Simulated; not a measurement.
All numbers below come from DFT PBE, scalar-relativistic, plane waves, PAW. Settings: cutoff 420 eV, Γ-centred meshes spaced at most about 0.3 Å⁻¹, and about 0.25 Å⁻¹ or finer for metals (2π included), Gaussian smearing. No spin polarisation.

All energies are static (0 K, no zero-point motion).

Problem. Order these relaxed structures of AsSe3 by energy, lowest first, with the energy over the lowest of them.
A.

```cif
data_structure
_symmetry_space_group_name_H-M 'P6_3/mmc'
_symmetry_Int_Tables_number 194
_cell_length_a 7.4840
_cell_length_b 7.4840
_cell_length_c 3.7298
_cell_angle_alpha 90.000
_cell_angle_beta 90.000
_cell_angle_gamma 120.000
_cell_volume 180.92
loop_
_atom_site_label
_atom_site_type_symbol
_atom_site_symmetry_multiplicity
_atom_site_Wyckoff_symbol
_atom_site_fract_x
_atom_site_fract_y
_atom_site_fract_z
_atom_site_occupancy
As1 As 2 d 0.33333 0.66667 0.75000 1
Se1 Se 6 h 0.17908 0.35817 0.25000 1
```

B.

```cif
data_structure
_symmetry_space_group_name_H-M 'P2_1/m'
_symmetry_Int_Tables_number 11
_cell_length_a 5.8910
_cell_length_b 3.8880
_cell_length_c 10.9446
_cell_angle_alpha 90.000
_cell_angle_beta 96.499
_cell_angle_gamma 90.000
_cell_volume 249.07
loop_
_atom_site_label
_atom_site_type_symbol
_atom_site_symmetry_multiplicity
_atom_site_Wyckoff_symbol
_atom_site_fract_x
_atom_site_fract_y
_atom_site_fract_z
_atom_site_occupancy
As1 As 2 e 0.66387 0.25000 0.62184 1
Se1 Se 2 e 0.57179 0.75000 0.78553 1
Se2 Se 2 e 0.92693 0.75000 0.91606 1
Se3 Se 2 e 0.73609 0.75000 0.44956 1
```

C.

```cif
data_structure
_symmetry_space_group_name_H-M 'R-3m:H'
_symmetry_Int_Tables_number 166
_cell_length_a 3.7937
_cell_length_b 3.7937
_cell_length_c 49.3368
_cell_angle_alpha 90.000
_cell_angle_beta 90.000
_cell_angle_gamma 120.000
_cell_volume 614.93
loop_
_atom_site_label
_atom_site_type_symbol
_atom_site_symmetry_multiplicity
_atom_site_Wyckoff_symbol
_atom_site_fract_x
_atom_site_fract_y
_atom_site_fract_z
_atom_site_occupancy
As1 As 6 c 0.33333 0.66667 0.03601 1
Se1 Se 6 c 0.66667 0.33333 0.06574 1
Se2 Se 6 c 0.00000 0.00000 0.13525 1
Se3 Se 3 a 0.00000 0.00000 0.00000 1
Se4 Se 3 b 0.33333 0.66667 0.16667 1
```

D.

```cif
data_structure
_symmetry_space_group_name_H-M 'Pm-3m'
_symmetry_Int_Tables_number 221
_cell_length_a 5.0950
_cell_length_b 5.0950
_cell_length_c 5.0950
_cell_angle_alpha 90.000
_cell_angle_beta 90.000
_cell_angle_gamma 90.000
_cell_volume 132.26
loop_
_atom_site_label
_atom_site_type_symbol
_atom_site_symmetry_multiplicity
_atom_site_Wyckoff_symbol
_atom_site_fract_x
_atom_site_fract_y
_atom_site_fract_z
_atom_site_occupancy
As1 As 1 a 0.00000 0.00000 0.00000 1
Se1 Se 3 d 0.00000 0.00000 0.50000 1
```

Solution. C (0 meV/atom), B (55 meV/atom), A (283 meV/atom), D (659 meV/atom). Forms: C R-3m; B P2_1/m; A P6_3/mmc; D ReO3 type, Pm-3m. Counting Se atoms around As (those within 1.25 times the shortest such distance or 1.15 times the sum of covalent radii; a plus sign parts nearer from farther groups): C has As 6; B has As 1+4; A has As 6; D has As 6. B holds Se–Se pairs (shortest 2.40 Å) (bonds between like non-metal atoms; other contacts aren't counted). All come from invented guesses.

No dispersion correction is applied, so the spacing and binding between layers, chains or molecules are poorly described (R-3m, P2_1/m), and this can change margins and order among such cells. In Pm-3m an odd number of electrons in the primitive cell allows no gap without spin; a larger cell or a magnetic state could open one. Cells relaxed within their symmetry can be saddle points. Some structure types and database cells were kept out of the candidates from the start, so a known form may be missing.
